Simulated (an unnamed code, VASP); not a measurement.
**GePt2 in VASP and in the unnamed code**

File INCAR:

```
SYSTEM = GePt2
ALGO     = Normal         ! electronic algorithm
EDIFF    = 1E-6           ! SCF threshold, eV
EDIFFG   = -0.01          ! ionic threshold
ENCUT    = 600            ! plane-wave cutoff, eV
GGA      = PE             ! functional
IBRION   = 2              ! ionic algorithm
ISIF     = 3              ! what is computed and relaxed
ISMEAR   = 0              ! smearing method
LASPH    = .TRUE.         ! aspherical terms in the spheres
LCHARG   = .FALSE.        ! write CHGCAR
LREAL    = .FALSE.        ! projectors in reciprocal space
LWAVE    = .FALSE.        ! write WAVECAR
NELM     = 100            ! most SCF steps
NSW      = 100            ! ionic steps
PREC     = Accurate       ! precision mode
SIGMA    = 0.1            ! smearing width, eV
```

File KPOINTS:

```
k-points
0
G
  12 12 12
  0 0 0
```

Contents of POSCAR:

```
GePt2
1.0
    0.0000000000      2.9450201731      2.9450201731
    2.9450201731      0.0000000000      2.9450201731
    2.9450201731      2.9450201731      0.0000000000
Ge Pt
1 2
Direct
    0.0000000000      0.0000000000      0.0000000000
    0.2500000000      0.2500000000      0.2500000000
    0.7500000000      0.7500000000      0.7500000000
```

Input for the unnamed code:

```yaml
crystal:
  lattice:
    - [0.0, 2.9450201731, 2.9450201731]
    - [2.9450201731, 0.0, 2.9450201731]
    - [2.9450201731, 2.9450201731, 0.0]
  atoms:
    - { symbol: Ge, position: [0.0, 0.0, 0.0] }
    - { symbol: Pt, position: [0.25, 0.25, 0.25] }
    - { symbol: Pt, position: [0.75, 0.75, 0.75] }
basis:
  ecutwfc: 420
kpoints:
  mp_grid: { grid: [12, 12, 12] }
hamiltonian:
  xc: pbe
scf:
  occupations: { method: gaussian, width: 0.1 }
output:
  forces: true
  stress: true
  eigenvalues: true
relax:
  adjacent_minimum: "off"
  f_tol: 0.01
  max_steps: 80
  cell: { stress_tol: 0.05 }
```

Alike in both runs: task relaxation of cell and atoms; functional PBE; k mesh 12 × 12 × 12; occupations gaussian, width 0.1 eV; no spin polarisation.

```csv
,VASP,unnamed code
version,VASP 6.6.1,unnamed code
potentials or method,"VASP PAW PBE potentials, release 64 (Ge_d, Pt)","scalar-relativistic, plane waves, PAW"
plane-wave cutoff (eV),600,420
valence electrons in the cell,34,50
```

```tsv
	VASP	unnamed code	unnamed code less VASP
gap on the k mesh at the Fermi level, each at its own relaxed structure (eV)	none	none	-
relaxed volume (Å³/atom)	17.01	17.00	-0.009
relaxed cell length with the largest relative difference (Å)	4.164	4.163	-0.0008
```

A gap of «none» marks a metal or a gap that the smearing closes. The two sets of potentials don't hold the same shells in valence.

The runs have no spin-orbit coupling, so splittings on Pt are missing.
